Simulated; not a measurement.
All numbers below come from DFT PBE, scalar-relativistic, plane waves, PAW. Settings: cutoff 420 eV, Γ-centred meshes spaced at most about 0.3 Å⁻¹, and about 0.25 Å⁻¹ or finer for metals (2π included), Gaussian smearing. No spin polarisation.

Temperature and zero-point effects are left out.

Two relaxed structures of ZrInSe₃:

A.

```cif
data_structure
_symmetry_space_group_name_H-M 'R3m:H'
_symmetry_Int_Tables_number 160
_cell_length_a 3.8673
_cell_length_b 3.8673
_cell_length_c 30.9866
_cell_angle_alpha 90.000
_cell_angle_beta 90.000
_cell_angle_gamma 120.000
_cell_volume 401.35
loop_
_atom_site_label
_atom_site_type_symbol
_atom_site_symmetry_multiplicity
_atom_site_Wyckoff_symbol
_atom_site_fract_x
_atom_site_fract_y
_atom_site_fract_z
_atom_site_occupancy
Zr1 Zr 3 a 0.33333 0.66667 0.28437 1
In1 In 3 a 0.66667 0.33333 0.15527 1
Se1 Se 3 a 0.00000 0.00000 0.00018 1
Se2 Se 3 a 0.00000 0.00000 0.23008 1
Se3 Se 3 a 0.33333 0.66667 0.10977 1
```

B.

```cif
data_structure
_symmetry_space_group_name_H-M 'R-3:H'
_symmetry_Int_Tables_number 148
_cell_length_a 6.9092
_cell_length_b 6.9092
_cell_length_c 19.5427
_cell_angle_alpha 90.000
_cell_angle_beta 90.000
_cell_angle_gamma 120.000
_cell_volume 807.93
loop_
_atom_site_label
_atom_site_type_symbol
_atom_site_symmetry_multiplicity
_atom_site_Wyckoff_symbol
_atom_site_fract_x
_atom_site_fract_y
_atom_site_fract_z
_atom_site_occupancy
Zr1 Zr 6 c 0.66667 0.33333 0.17443 1
In1 In 6 c 0.33333 0.66667 0.30410 1
Se1 Se 18 f 0.71441 0.03395 0.24893 1
```

Question: Which is lower in energy, and by how much?

Answer: B is lower, by 23 meV/atom. A has Zr and In ordered on tetradymite sites, space group R3m (No. 160), 26.8 Å³/atom and no gap on its mesh; B has the ilmenite type, space group R-3 (No. 148), 26.9 Å³/atom and no gap. In A, around Zr lie 6 Se at 2.70–2.80 Å; In has 3 Se at 2.64 Å and 3 Se at 3.22 Å; Se on its first site has 3 Zr at 2.70 Å; 2 more sites not described. In B, Zr is surrounded by 6 Se at 2.68–2.74 Å; In has 3 Se at 2.80 Å and 3 Se at 3.06 Å; Se has 2 Zr at 2.68–2.74 Å, 1 In at 2.80 Å and 1 In at 3.06 Å. Both come from invented guesses.

For metals, differences of a few meV/atom aren't resolved. Weakly bound directions are ill-defined at this level, which has no dispersion term (R3m), and this can change margins and order among such cells. In R3m an odd number of electrons in the primitive cell allows no gap without spin; a larger cell or a magnetic state could open one. A magnetic state wasn't ruled out in cells without spin, among them R3m. Cells relaxed within their symmetry can be saddle points.
